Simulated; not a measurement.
Input

```yaml
crystal:
  lattice:
    - [0.0, 2.926859759, 2.926859759]
    - [2.926859759, 0.0, 2.926859759]
    - [2.926859759, 2.926859759, 0.0]
  atoms:
    - { symbol: Ta, position: [0.125, 0.125, 0.125] }
    - { symbol: Ta, position: [0.875, 0.875, 0.875] }
hamiltonian:
  xc: lda
  pseudopotentials:
    kind: paw
    paw:
      Ta: "pseudopotentials/Ta.paw"
basis:
  ecutwfc: 420
  fft_grid_basis: typed
kpoints:
  mp_grid: { grid: [10, 10, 10], shift: [0, 0, 0] }
magnetization:
  spin_polarized: false
scf:
  occupations: { method: fermi_dirac, width: 0.1 }
  lower_state_search: "off"
output:
  stress: true
  write_density: true
  write_potential: true
  elf: true
  volumetric_format: npy
```

and its output:

```
Warning: the record states the generating functional pbe (its physics header spells it `PBE`), which answers neither for hamiltonian.xc's functional nor for the lda family's — results may be inconsistent (PPs are generated against a specific XC)
Engine: dft, aarch64-unknown-linux-gnu
Pseudopotentials: kind: paw
Pseudopotential: Ta, paw, valence charge 13, recommended cutoff 420 eV (normal) 
Functional definition: SPW92
  exchange = slater_x
  correlation = pw_c
Crystal: 2 atoms, lattice volume = 50.146 Å³
Basis set: ecut = 420 eV, 941 PW (Γ)
Bands: 17, of which v1, the nominal top of the filled ones, is band 13 counted from 1 (12 counted from 0)
Symmetry: 48 space group operations
Space group: Fd-3m (ITA 227), of the structure as read, at distance tolerance 3.7e-5 Å
k-points: 47 of 1000
Non-local potential: Ta, projectors of the file, l = 0: 3, l = 1: 2, l = 2: 2, l = 3: 1
PAW form: soft (Blöchl's): semilocal exchange-correlation on the pseudo side does not see the compensation charge
PAW frozen core: Ta, regenerated for the run's functional, and the local potential with it (the file was generated under x = pbe(κ = 0.804, μ = 0.2195149727645171), c = pbe(β = 0.06672455060314922))
PAW one-centre angular grid: Ta, 590 points (default); XC on 64 Gauss nodes
Initial density: superposition of atomic densities (neutral atoms: chi_scale 0, normalization atom), corrected by the library's trained network
Initial wavefunctions: pseudopotential atomic-orbital guess
Functional: x = slater, c = lda
SCF iter   1: F=—  HF=-19359.253746 eV  |F-HF|=—  |Δ(HF+E_count)|=         —  Δρ=7.78e-3  dr2=1.50e-2  ethr=1.77e-3  ⟨swp⟩=5.0  Hψ=3990  notcnv=0
SCF iter   2: F=—  HF=-19359.251845 eV  |F-HF|=—  |Δ(HF+E_count)|=   1.90e-3  Δρ=4.17e-3  dr2=4.42e-3  ethr=5.76e-5  ⟨swp⟩=1.0  Hψ=1175  notcnv=0
SCF iter   3: F=—  HF=-19359.251495 eV  |F-HF|=—  |Δ(HF+E_count)|=   3.50e-4  Δρ=3.75e-4  dr2=6.25e-5  ethr=1.70e-5  ⟨swp⟩=2.0  Hψ=997  notcnv=0
SCF iter   4: F=—  HF=-19359.251510 eV  |F-HF|=—  |Δ(HF+E_count)|=   1.48e-5  Δρ=8.91e-5  dr2=4.10e-6  ethr=2.40e-7  ⟨swp⟩=2.4  Hψ=1162  notcnv=0
SCF iter   5: F=—  HF=-19359.251511 eV  |F-HF|=—  |Δ(HF+E_count)|=   1.17e-6  Δρ=1.89e-5  dr2=1.97e-7  ethr=1.58e-8  ⟨swp⟩=1.4  Hψ=824  notcnv=0
SCF iter   6: F=-19359.251511 eV  HF=-19359.251511 eV  |F-HF|=6.33e-10  |Δ(HF+E_count)|=   1.98e-8  Δρ=3.46e-6  dr2=6.41e-9  ethr=3.85e-10  ⟨swp⟩=7.9  Hψ=4699  notcnv=0
SCF 1 converged in 6 iterations: F = -19359.251511 eV  dr2 = 6.41e-9
SCF converged after 6 iterations
Free energy (F): -19359.251511 eV
Harris-Foulkes:  -19359.251511 eV  (|F-HF|=6.33e-10)
Internal energy: -19359.130312 eV  (E = F + TS)
E sigma→0 (E₀):  -19359.190911 eV
Entropy (-TS):   -0.121200 eV (-60.600 meV/atom)
Fermi energy:    11.896344 eV
--- Per-component energies (eV) ---
  E_band       = -376.405419
  E_kinetic    = 732.698861
  E_local      = -1826.960772  (includes V_loc(G=0)·N_el)
  E_nonlocal   = 48.299417
  E_hartree    = 654.882218
  E_xc         = -430.306531
  E_vxc        = -403.802831  (∫ρ·V_xc dr)
  E_paw        = -16298.832657  (= ΣΔE_a)
  E_vpaw       = -236.407701  (= ΣTr[D̂ρ^β])
  E_aug_tail   = 0.000300  (compensation charges beyond the density's cutoff)
  E_ewald      = -2239.428954
  E_core_change = 0.517806  (= ΣΔE_core)
  E_smearing   = -0.121200  (= −TS)
  E_closure    = 0.000000  (closes the sum)
  Σ components = -19359.251511   (vs F -19359.251511, Δ=0.00e0)
--- Stress (GPa, compression-positive) ---
        3.487961      -0.000000       0.000000
       -0.000000       3.487961      -0.000000
       -0.000000       0.000000       3.487961
  P = ⅓ Tr σ = 3.4880 GPa (34.880 kbar)
--- Band table (eV; the first three rows and the last of 47) ---
  k-point 0: bands = ["-55.2180", "-54.7982", "-22.2031", "-22.2031", "-22.2031", "-21.0886", "-21.0886", "-21.0886", "5.9763", "10.5661", "10.5661", "11.5826", "11.5826", "11.5826", "14.1170", "14.1170", "14.1170"]
  k-point 1: bands = ["-55.2105", "-54.8061", "-22.2166", "-22.2166", "-22.2023", "-21.0906", "-21.0739", "-21.0739", "6.1579", "10.4735", "10.4735", "11.5449", "11.7663", "11.7663", "13.7585", "14.0859", "14.0859"]
  k-point 2: bands = ["-55.1895", "-54.8282", "-22.2504", "-22.2504", "-22.2006", "-21.0953", "-21.0369", "-21.0369", "6.6756", "10.3708", "10.3708", "11.4611", "12.0220", "12.0220", "12.9326", "14.1249", "14.1249"]
  k-point 46: bands = ["-55.0109", "-55.0109", "-22.4632", "-22.4632", "-21.6535", "-21.6535", "-20.8111", "-20.8111", "9.4629", "9.4629", "10.8726", "10.8726", "12.3290", "12.3290", "13.0931", "13.0931", "16.9924"]
```

Command:

```sh
dft run input.yaml --threads 2 --pin off --max-ram 5120MiB --backend cpu --events-out ev --progress --plain --runs-dir out
```

On 2 threads of Arm Neoverse V2 (shared host) this took about 1.2 s of wall time and 2.2 s of CPU time.
